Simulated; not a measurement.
Input

```yaml
crystal:
  lattice:
    - [-2.7524084459, 2.5349078857, 1.4932681746]
    - [2.5349078857, -2.7524084459, 1.4932681746]
    - [3.1651858743, 3.1651858743, -1.8916208488]
  atoms:
    - { symbol: Ga, position: [0.990128798, 0.009871202, 0.0] }
    - { symbol: Ga, position: [0.759871202, 0.240128798, 0.5] }
hamiltonian:
  xc: blyp
  pseudopotentials:
    kind: paw
    paw:
      Ga: "pseudopotentials/Ga.paw"
basis:
  ecutwfc: 420
  fft_grid_basis: typed
kpoints:
  mp_grid: { grid: [15, 15, 9], shift: [0, 0, 0] }
magnetization:
  spin_polarized: false
scf:
  occupations: { method: fermi_dirac, width: 0.1 }
  lower_state_search: "off"
output:
  stress: true
  write_density: true
  write_potential: true
  elf: true
  volumetric_format: npy
```

Output

```
Engine: dft, x86_64-unknown-linux-gnu
Pseudopotentials: kind: paw
Pseudopotential: Ga, paw, valence charge 13, recommended cutoff 420 eV (normal) 
Functional definition: BLYP
  parameter beta = 0.0042
  parameter a = 0.04918
  parameter b = 0.132
  parameter c = 0.2533
  parameter d = 0.349
  exchange = b88_x(beta = beta)
  correlation = lyp_c(a = a, b = b, c = c, d = d)
Crystal: 2 atoms, lattice volume = 47.805 Å³
Basis set: ecut = 420 eV, 931 PW (Γ), exchange–correlation on 54×54×72 points (8 copies of the dense FFT grid, shifted against one another)
Bands: 17, of which v1, the nominal top of the filled ones, is band 13 counted from 1 (12 counted from 0)
Symmetry: 4 space group operations
Space group: C2/c (ITA 15), of the structure as read, at distance tolerance 3.6e-5 Å
k-points: 544 of 2025
Non-local potential: Ga, projectors of the file, l = 0: 2, l = 1: 2, l = 2: 3, l = 3: 1
PAW form: soft (Blöchl's): semilocal exchange-correlation on the pseudo side does not see the compensation charge
PAW frozen core: Ga, regenerated for the run's functional, and the local potential with it (the file was generated under x = pbe(κ = 0.804, μ = 0.2195149727645171), c = pbe(β = 0.06672455060314922))
PAW one-centre angular grid: Ga, 590 points (default); XC on 64 Gauss nodes
Initial density: superposition of atomic densities (neutral atoms: chi_scale 0, normalization atom), corrected by the library's trained network
Initial wavefunctions: pseudopotential atomic-orbital guess
Functional: x = b88, c = lyp
SCF iter   1: F=—  HF=-7585.600495 eV  |F-HF|=—  |Δ(HF+E_count)|=         —  Δρ=8.02e-3  dr2=2.06e-2  ethr=1.77e-3  ⟨swp⟩=5.1  Hψ=42240  notcnv=0
SCF iter   2: F=—  HF=-7585.597150 eV  |F-HF|=—  |Δ(HF+E_count)|=   3.34e-3  Δρ=4.87e-3  dr2=9.71e-3  ethr=7.91e-5  ⟨swp⟩=1.0  Hψ=13606  notcnv=0
SCF iter   3: F=—  HF=-7585.595956 eV  |F-HF|=—  |Δ(HF+E_count)|=   1.19e-3  Δρ=7.25e-4  dr2=3.65e-4  ethr=3.73e-5  ⟨swp⟩=2.0  Hψ=10374  notcnv=0
SCF iter   4: F=—  HF=-7585.596006 eV  |F-HF|=—  |Δ(HF+E_count)|=   4.97e-5  Δρ=4.99e-4  dr2=9.48e-5  ethr=1.40e-6  ⟨swp⟩=2.0  Hψ=15873  notcnv=0
SCF iter   5: F=—  HF=-7585.596028 eV  |F-HF|=—  |Δ(HF+E_count)|=   2.16e-5  Δρ=2.26e-4  dr2=1.41e-5  ethr=3.65e-7  ⟨swp⟩=2.0  Hψ=16361  notcnv=0
SCF iter   6: F=—  HF=-7585.596024 eV  |F-HF|=—  |Δ(HF+E_count)|=   3.52e-6  Δρ=5.15e-5  dr2=1.41e-6  ethr=5.44e-8  ⟨swp⟩=2.0  Hψ=16235  notcnv=0
SCF iter   7: F=—  HF=-7585.596026 eV  |F-HF|=—  |Δ(HF+E_count)|=   1.49e-6  Δρ=1.60e-5  dr2=1.25e-7  ethr=5.43e-9  ⟨swp⟩=2.0  Hψ=10952  notcnv=0
SCF iter   8: F=-7585.596026 eV  HF=-7585.596026 eV  |F-HF|=5.58e-10  |Δ(HF+E_count)|=   1.05e-7  Δρ=4.32e-6  dr2=8.31e-9  ethr=3.85e-10  ⟨swp⟩=8.4  Hψ=59299  notcnv=0
SCF 1 converged in 8 iterations: F = -7585.596026 eV  dr2 = 8.31e-9
SCF converged after 8 iterations
Free energy (F): -7585.596026 eV
Harris-Foulkes:  -7585.596026 eV  (|F-HF|=5.58e-10)
Internal energy: -7585.564959 eV  (E = F + TS)
E sigma→0 (E₀):  -7585.580492 eV
Entropy (-TS):   -0.031067 eV (-15.533 meV/atom)
Fermi energy:    7.256959 eV
--- Per-component energies (eV) ---
  E_band       = -132.664229
  E_kinetic    = 227.602525
  E_local      = -3929.982805  (includes V_loc(G=0)·N_el)
  E_nonlocal   = 832.650711
  E_hartree    = 1826.331793
  E_xc         = -135.991056
  E_vxc        = -111.839674  (∫ρ·V_xc dr)
  E_paw        = -3989.726863  (= ΣΔE_a)
  E_vpaw       = -803.754001  (= ΣTr[D̂ρ^β])
  E_aug_tail   = -0.000248  (compensation charges beyond the density's cutoff)
  E_ewald      = -2416.481289
  E_core_change = 0.032272  (= ΣΔE_core)
  E_smearing   = -0.031067  (= −TS)
  E_closure    = 0.000000  (closes the sum)
  Σ components = -7585.596026   (vs F -7585.596026, Δ=0.00e0)
--- Stress (GPa, compression-positive) ---
       -1.703428       0.056160      -0.001960
        0.056160      -1.703428      -0.001960
       -0.001960      -0.001960      -2.108639
  P = ⅓ Tr σ = -1.8385 GPa (-18.385 kbar)
--- Band table (eV; the first three rows and the last of 544) ---
  k-point 0: bands = ["-7.7588", "-7.7153", "-7.7153", "-7.6974", "-7.5687", "-7.5603", "-7.5590", "-7.5296", "-7.5214", "-7.4563", "-2.2449", "4.9294", "6.1958", "8.1438", "12.2588", "15.1291", "15.7641"]
  k-point 1: bands = ["-7.7562", "-7.7163", "-7.7091", "-7.6932", "-7.5738", "-7.5730", "-7.5476", "-7.5256", "-7.5240", "-7.4622", "-2.1450", "3.9212", "7.2199", "8.2554", "12.5085", "14.4782", "15.2546"]
  k-point 2: bands = ["-7.7493", "-7.7192", "-7.6943", "-7.6780", "-7.5890", "-7.5798", "-7.5436", "-7.5350", "-7.5133", "-7.4768", "-1.8450", "2.5681", "8.5755", "8.5877", "12.9504", "13.6878", "14.1724"]
  k-point 543: bands = ["-7.7283", "-7.7170", "-7.6490", "-7.6443", "-7.5735", "-7.5695", "-7.5664", "-7.5624", "-7.5357", "-7.5296", "1.1642", "1.4680", "4.1778", "4.4881", "14.8303", "15.3456", "16.6142"]
```

The BLYP equation of state behind this (2 atoms in its input) took 18 s of wall time on 2 threads of Intel Xeon Platinum 8488C (Sapphire Rapids). The host was shared with other jobs. The program was a development build.
